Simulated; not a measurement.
Computed with DFT PBE, scalar-relativistic, plane waves, PAW, and for the lanthanide a 4f-in-core norm-conserving potential. All cells share a 690 eV cutoff and Γ-centred k meshes spaced at most about 0.3 Å⁻¹ (about 0.25 or finer for metals, 2π included). No spin polarisation.

Each guess is relaxed in cell and atoms at zero pressure, on a coarse mesh first where it starts far from rest and then on a converged one. The steps can't lower the symmetry of the start, but it can rise. Energies are static (0 K, no zero-point motion).

Two unrelaxed guesses for Tm2CdC2:

Guess 1.

```
CELL_PARAMETERS angstrom
4.27902 0.00000 0.00000
-2.13951 3.70574 0.00000
0.00000 0.00000 6.55060
ATOMIC_POSITIONS crystal
Tm 0.66667 0.33333 0.35199
Tm 0.33333 0.66667 0.64801
Cd 0.00000 0.00000 0.00000
C 0.66667 0.33333 0.74696
C 0.33333 0.66667 0.25304
```

Guess 2.

```
CELL_PARAMETERS angstrom
4.93324 0.00000 0.00000
-2.46662 4.27231 0.00000
0.00000 0.00000 4.73204
ATOMIC_POSITIONS crystal
Tm 0.33333 0.66667 0.00000
Tm 0.66667 0.33333 0.00000
Cd 0.00000 0.00000 0.50000
C 0.33333 0.66667 0.50000
C 0.66667 0.33333 0.50000
```

Task: Where do they end, and which end is lower?

Result: Guess 1 ends lower, by 1.41 eV/atom. Guess 1: P-3m1 at 20.8 Å³/atom → P-3m1 at 16.7 Å³/atom; Guess 2: P6/mmm at 19.9 Å³/atom → P6/mmm at 20.6 Å³/atom. Counting C atoms around Cd and Tm (those within 1.25 times the shortest such distance or 1.15 times the sum of covalent radii, 1.27 where that leaves under three; a plus sign parts nearer from farther groups; the shortest distance is added where it exceeds 1.18 times the sum of covalent radii), the end of guess 1 has Tm 4+1, Cd 6 from 2.8 Å and the end of guess 2 has Tm 2, Cd 6 from 3.0 Å. End of guess 1. Conventional cell: a = 4.260 Å, c = 5.298 Å. Around Tm lie 4 C at 2.47 Å, 1 C at 2.83 Å and 3 Cd at 2.89 Å; around Cd lie 6 C at 2.79 Å and 6 Tm at 2.89 Å; C is surrounded by 4 Tm at 2.47 Å, 3 Cd at 2.79 Å and 1 Tm at 2.83 Å. End of guess 2. Conventional cell: a = 5.112 Å, c = 4.560 Å. Around Tm lie 2 C at 2.28 Å; Cd has 6 C at 2.95 Å; C has 2 Tm at 2.28 Å, 3 C at 2.95 Å and 3 Cd at 2.95 Å.

Ends held by symmetry can be saddle points. Even the lowest of the cells shown lies +0.17 eV/atom against the elements. Some candidate types were left out of the draw beforehand, so a known form may be missing.

The lanthanide is trivalent by construction, without f bands, f moments or other valences. The reference runs of the other elements, and any phases without the lanthanide, used 420 eV, which shifts energies against them by under 10 meV/atom. The lanthanide's reference is the lowest of its hcp, dhcp and fcc cells.
